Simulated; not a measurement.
Ribbons are cut from the relaxed HfO2 monolayer (P-3m1, bond 2.09 Å, gap on the mesh 4.86 eV); N counts dimer lines (armchair) or zigzag chains, and the edge energy is per length, the mean of both edges over the sheet.

Computed with an electronic-structure code, DFT PBEsol, scalar-relativistic, plane waves, PAW.

Cutoff 420 eV, Gaussian smearing of 0.05 eV, energies at zero smearing, symmetry of each start kept, collinear spin where a moment is listed.

| start | atoms | k mesh | edge energy (eV/Å) | period (Å) | gap on the mesh (eV) | size of the moment (μB per cell) |
| --- | --- | --- | --- | --- | --- | --- |
| zigzag, N = 4, edge spins started opposed | 12 | 1×1×17 | 0.371 | 3.185 | 4.34 | 0.00 |
| armchair, N = 6 | 18 | 1×1×6 | 0.480 | 5.622 | 4.09 | - |

A dash: not computed, or not clear enough to read.

Spin-orbit coupling is left out, which matters for the bands of heavy elements. An odd mesh misses points on the zone edge, so a gap read on it can be too wide.

Edges run without spin may have a lower magnetic state.

Cost: 2 runs of about 39 core-minutes in all, on Arm Neoverse V2 (shared hosts).